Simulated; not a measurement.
## As2Se: from a guess to a relaxed structure

Computed with DFT PBE, scalar-relativistic, plane waves, PAW. Cutoff 420 eV, Gaussian smearing, Γ-centred meshes. Cell and atoms relax first on a coarse mesh, the cell is then made exact in the group found at 0.06 to 0.08 Å, and last on a converged mesh; the steps can't lower the symmetry of their start. No spin polarisation.

This trial cell of As2Se was written down by chemical analogy (Pmmn, No. 59). Its size is a guess.

```xyz
6
Lattice="3.7500 0.0000 0.0000 0.0000 9.8000 0.0000 0.0000 0.0000 4.5000" Properties=species:S:1:pos:R:3 pbc="T T T"
As    1.8750    3.0968    3.9690
As    1.8750    6.7032    3.9690
As    0.0000    7.9968    0.5310
As    0.0000    1.8032    0.5310
Se    1.8750    4.9000    1.0620
Se    0.0000    0.0000    3.4380
```

Energies over the elements count from the elements' standard structures at the same level, with no fitted energy shifts.

Problem. Describe the relaxed structure.

Solution. The symmetry stays Pmmn (No. 59). The volume per atom grows by 9.7 %, from 27.6 to 30.2 Å³. The shortest distance goes from 2.41 Å (As–Se) to 2.43 Å (As–Se). Conventional cell: a = 3.755 Å, b = 9.821 Å, c = 4.921 Å. As has 1 Se at 2.43 Å and 2 As at 2.54 Å; Se has 2 As at 2.43 Å.

```cif
data_structure
_symmetry_space_group_name_H-M 'Pmmn:1'
_symmetry_Int_Tables_number 59
_cell_length_a 3.7551
_cell_length_b 9.8215
_cell_length_c 4.9205
_cell_angle_alpha 90.000
_cell_angle_beta 90.000
_cell_angle_gamma 90.000
_cell_volume 181.47
loop_
_atom_site_label
_atom_site_type_symbol
_atom_site_symmetry_multiplicity
_atom_site_Wyckoff_symbol
_atom_site_fract_x
_atom_site_fract_y
_atom_site_fract_z
_atom_site_occupancy
As1 As 4 e 0.50000 0.31476 0.88397 1
Se1 Se 2 a 0.50000 0.50000 0.20987 1
```

Problem. How does it come out in energy, and is it a metal?

Solution. The formation energy is −0.02 eV/atom and the gap on the 8×4×8 mesh of the 6-atom cell is 0 eV (the bands overlap slightly).

The formation energy is too near zero to say whether this cell lies below the elements.

The last run used Gaussian smearing of 0.10 eV. Weakly bound directions are ill-defined at this level, which has no dispersion term. The zero gap may come from the functional, which often closes small gaps, or the cell may be a true semimetal. The reference forms of As and Se are held partly by dispersion forces, which this level lacks. Symmetry constrained the relaxation, so the result can be a saddle point. Another cell of the same search, in P-3m1, lies 37 meV/atom lower, so this cell isn't the stable form at this level.

Timing: 3 of the runs behind this (PBE cell relaxation; inputs of 6 to 9 atoms) took 82 s to 13 min of wall time each, on one thread of Intel Xeon at 2.5 GHz (Skylake/Cascade Lake). Launch command: `dft run input.yaml --threads 1 --pin off --max-ram 2560MiB --backend cpu --events-out ev --progress --plain --runs-dir out`. The hosts were shared, so the times are rough. The program was a development build.
